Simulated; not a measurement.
An input:

```yaml
crystal:
  lattice:
    - [0.0, 1.9103657965, 1.9103657965]
    - [1.9103657965, 0.0, 1.9103657965]
    - [1.9103657965, 1.9103657965, 0.0]
  atoms:
    - { symbol: P, position: [0.0, 0.0, 0.0] }
hamiltonian:
  xc: pbesol
  pseudopotentials:
    kind: paw
    paw:
      P: "pseudopotentials/P.paw"
basis:
  ecutwfc: 420
  fft_grid_basis: typed
kpoints:
  mp_grid: { grid: [23, 23, 23], shift: [0, 0, 0] }
magnetization:
  spin_polarized: false
scf:
  occupations: { method: fermi_dirac, width: 0.1 }
```

Terminal output

```
Warning: the record states the generating functional pbe (its physics header spells it `PBE`), which answers neither for hamiltonian.xc's functional nor for the pbesol family's — results may be inconsistent (PPs are generated against a specific XC)
Engine: dft, aarch64-unknown-linux-gnu
Pseudopotentials: kind: paw
Pseudopotential: P, paw, valence charge 5, recommended cutoff 420 eV (normal) 
Functional definition: PBEsol
  exchange = pbesol_x
  correlation = pbesol_c
Crystal: 1 atoms, lattice volume = 13.944 Å³
Basis set: ecut = 420 eV, 283 PW (Γ)
Bands: 7, of which v1, the nominal top of the filled ones, is band 3 counted from 1 (2 counted from 0)
Symmetry: 48 space group operations
Space group: Fm-3m (ITA 225), of the structure as read, at distance tolerance 2.4e-5 Å
k-points: 364 of 12167
Non-local potential: P, projectors of the file, l = 0: 2, l = 1: 2, l = 2: 2
PAW form: soft (Blöchl's): semilocal exchange-correlation on the pseudo side does not see the compensation charge
PAW frozen core: P, regenerated for the run's functional, and the local potential with it (the file was generated under x = pbe(κ = 0.804, μ = 0.2195149727645171), c = pbe(β = 0.06672455060314922))
PAW one-centre angular grid: P, 110 points (default); XC on 64 Gauss nodes
Initial density: superposition of atomic densities (neutral atoms: chi_scale 0, normalization atom), corrected by the library's trained network
Initial wavefunctions: pseudopotential atomic-orbital guess
Functional: x = pbesol(κ = 0.804, μ = 0.12345679012345678), c = pbesol(β = 0.046)
SCF iter   1: F=—  HF=-739.348091 eV  |F-HF|=—  |Δ(HF+E_count)|=         —  Δρ=3.05e-3  dr2=1.05e-3  ethr=1.77e-3  ⟨swp⟩=6.0  Hψ=24180  notcnv=0
SCF iter   2: F=—  HF=-739.347891 eV  |F-HF|=—  |Δ(HF+E_count)|=   2.00e-4  Δρ=1.50e-3  dr2=2.40e-4  ethr=2.11e-5  ⟨swp⟩=1.5  Hψ=5676  notcnv=0
SCF iter   3: F=—  HF=-739.347869 eV  |F-HF|=—  |Δ(HF+E_count)|=   2.17e-5  Δρ=1.79e-4  dr2=4.05e-6  ethr=4.80e-6  ⟨swp⟩=2.0  Hψ=3318  notcnv=0
SCF iter   4: F=—  HF=-739.347868 eV  |F-HF|=—  |Δ(HF+E_count)|=   1.68e-6  Δρ=1.96e-5  dr2=4.06e-8  ethr=8.10e-8  ⟨swp⟩=2.4  Hψ=3310  notcnv=0
iter 5 did not close the SCF: its close was put off for the readings that it lacked (scf_convergence_deferred on its scf_iter line)
SCF iter   5: F=-739.347868 eV  HF=-739.347868 eV  |F-HF|=2.56e-9  |Δ(HF+E_count)|=   3.85e-9  Δρ=5.95e-6  dr2=4.70e-9  ethr=8.12e-10  ⟨swp⟩=1.7  Hψ=2874  notcnv=0
SCF iter   6: F=-739.347868 eV  HF=-739.347868 eV  |F-HF|=1.83e-11  |Δ(HF+E_count)|=   1.85e-9  Δρ=4.85e-7  dr2=3.14e-11  ethr=9.40e-11  ⟨swp⟩=1.0  Hψ=6944  notcnv=0
SCF 1 converged in 6 iterations: F = -739.347868 eV  dr2 = 3.14e-11
SCF converged after 6 iterations
Free energy (F): -739.347868 eV
Harris-Foulkes:  -739.347868 eV  (|F-HF|=1.83e-11)
Internal energy: -739.332704 eV  (E = F + TS)
E sigma→0 (E₀):  -739.340286 eV
Entropy (-TS):   -0.015163 eV (-15.163 meV/atom)
Fermi energy:    11.775083 eV
--- Per-component energies (eV) ---
  E_band       = 25.790409
  E_kinetic    = 70.202839
  E_local      = -14.638118  (includes V_loc(G=0)·N_el)
  E_nonlocal   = 33.679907
  E_hartree    = 2.600743
  E_xc         = -61.262568
  E_vxc        = -61.110983  (∫ρ·V_xc dr)
  E_paw        = -553.967672  (= ΣΔE_a)
  E_vpaw       = -7.544743  (= ΣTr[D̂ρ^β])
  E_aug_tail   = 0.000004  (compensation charges beyond the density's cutoff)
  E_ewald      = -215.993936
  E_core_change = 0.046096  (= ΣΔE_core)
  E_smearing   = -0.015163  (= −TS)
  E_closure    = 0.000000  (closes the sum)
  Σ components = -739.347868   (vs F -739.347868, Δ=0.00e0)
```

The run behind this took 1.3 s (wall time) on 2 threads of Arm Neoverse V1. The host was shared, and the program was a development build.
